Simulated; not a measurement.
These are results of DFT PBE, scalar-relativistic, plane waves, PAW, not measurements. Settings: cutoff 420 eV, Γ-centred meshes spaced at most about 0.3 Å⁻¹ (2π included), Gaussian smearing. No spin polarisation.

These are static total energies at zero pressure.

Compare these two cells of Sn3GeO4, each relaxed at this level.

A.

Space group Cm (No. 8). a = 7.882 Å, b = 7.451 Å, c = 5.127 Å, α = 90.00°, β = 90.99°, γ = 90.00°
| atom | site | symmetry | x | y | z |
| --- | --- | --- | --- | --- | --- |
| Sn | 4b | 1 | 0.7474 | 0.7490 | 0.7736 |
| Sn | 2a | m | 0.4972 | 0.0000 | 0.2405 |
| Ge | 2a | m | 0.9665 | 0.0000 | 0.2130 |
| O | 2a | m | 0.2992 | 0.0000 | 0.9605 |
| O | 2a | m | 0.7369 | 0.0000 | 0.0390 |
| O | 4b | 1 | 0.5043 | 0.2871 | 0.0015 |

B.

Space group I4mm (No. 107). a = 5.382 Å, b = 5.382 Å, c = 9.959 Å, α = 90.00°, β = 90.00°, γ = 90.00°
```
atom  site  symmetry       x       y       z
  Sn    2a       4mm  0.5000  0.5000  0.1285
  Sn    4b      2mm.  0.5000  0.0000  0.3662
  Ge    2a       4mm  0.0000  0.0000  0.1496
   O    8c       ..m  0.7548  0.7548  0.2473
```

Question: Which form is favoured at zero pressure, and by what margin per atom?

Answer: A is lower, by 9 meV/atom. A has space group Cm (No. 8), 18.8 Å³/atom and a gap of 0.56 eV on its mesh; B has space group I4mm (No. 107), 18.0 Å³/atom and a gap of 0.74 eV. Counting O atoms around Ge and Sn (those within 1.25 times the shortest such distance or 1.15 times the sum of covalent radii, 1.27 where that leaves under three; a plus sign parts nearer from farther groups; a slash parts the counts of unlike sites), A has Sn 2+2/4, Ge 3 and B has Sn 4, Ge 4. Both come from invented guesses. Shaken at random and relaxed again, B falls into a cell with space group Cm (No. 8), 9 meV/atom lower, so it is a saddle point or a shallow minimum. The lowest form computed isn't among them: it has space group P1 (No. 1), 20.7 Å³/atom and lies 26 meV/atom below the best shown.

Weakly bound directions are ill-defined at this level, which has no dispersion term (Cm, I4mm), and this can change margins and order among such cells. Kohn–Sham gaps at this level usually fall short of measured ones. Cells without such a test can be saddle points. Some structure types and database cells were kept out of the candidates from the start, so a known form may be missing.
